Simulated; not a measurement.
The cell of SiCl5 is invented: random cell by space group and Wyckoff sites (P3m1, No. 156). Its size is a rough estimate.

```xyz
6
Lattice="5.6812 0.0000 0.0000 -2.8406 4.9200 0.0000 0.0000 0.0000 6.7853" Properties=species:S:1:pos:R:3 pbc="T T T"
Si    2.8406    1.6400    4.3835
Cl    0.0000    3.2800    4.5475
Cl    2.8406    1.6400    1.6824
Cl    0.8791    2.7725    2.7507
Cl    0.0000    4.2952    2.7507
Cl   -0.8791    2.7725    2.7507
```

All numbers below come from an electronic-structure code, DFT PBE, scalar-relativistic, plane waves, PAW. Cutoff 420 eV, Gaussian smearing, Γ-centred meshes. Cell and atoms relax first on a coarse mesh, the cell is then made exact in the group found at 0.06 to 0.08 Å, and last on a converged mesh; the steps can't lower the symmetry of their start. No spin polarisation.

A guess keeps its type if space group and coordination stay and the shape of the cell changes little (axis ratios within about 15 %, angles within 6°); the volume may change.

Task: Will the relaxed cell still be of the starting type?

Result: It doesn't keep its type. The symmetry stays P3m1 (No. 156). The volume per atom grows by 58.9 %, from 31.6 to 50.2 Å³. The shortest distance goes from 1.76 Å (Cl–Cl) to 2.03 Å (Si–Cl). The ratio c/a of the conventional cell changes by a factor of 0.72. Counting neighbours within 15 % of an atom's shortest distance, the start has Cl 2/3/4, Si 4 and the end Cl 1/3, Si 4. In detail, at the end Si is surrounded by 4 Cl at 2.03–2.04 Å; Cl on a site of symmetry 3m has 3 Cl at 3.51 Å (long against covalent radii, as for large ions); Cl on a second site of symmetry 3m is surrounded by 1 Si at 2.03 Å; 1 more site not described.

```xyz
6
Lattice="7.4017 0.0000 0.0000 -3.7008 6.4100 0.0000 0.0000 0.0000 6.3520" Properties=species:S:1:pos:R:3 pbc="T T T"
Si    3.7008    2.1367    2.1906
Cl    0.0000    4.2734    0.2884
Cl    3.7008    2.1367    0.1635
Cl    2.0410    3.0950    2.8888
Cl    3.7008    0.2201    2.8888
Cl    5.3606    3.0950    2.8888
```

The last run used a 6×6×6 mesh for its 6-atom cell and Gaussian smearing of 0.10 eV. No dispersion correction is applied, so the spacing and binding between layers, chains or molecules are poorly described. An odd number of electrons in the primitive cell allows no gap without spin; a larger cell or a magnetic state could open one. The cell is a metal run without spin; a magnetic state may lie lower. A structure relaxed within its symmetry needn't be a true minimum. Another cell of the same search, in P-3m1, lies 268 meV/atom lower, so this cell isn't the stable form at this level.

In counts of neighbours, a slash parts the counts of unlike sites.

Timing: 4 of the runs behind this (PBE cell relaxation; inputs of 6 to 12 atoms) took 69 s to 8.9 min of wall time each, on one thread of AMD EPYC (Zen 3). Launch command: `dft run input.yaml --threads 1 --pin off --max-ram 2560MiB --backend cpu --events-out ev --progress --plain --runs-dir out`. The hosts were shared, so the times are rough. The program was a development build.
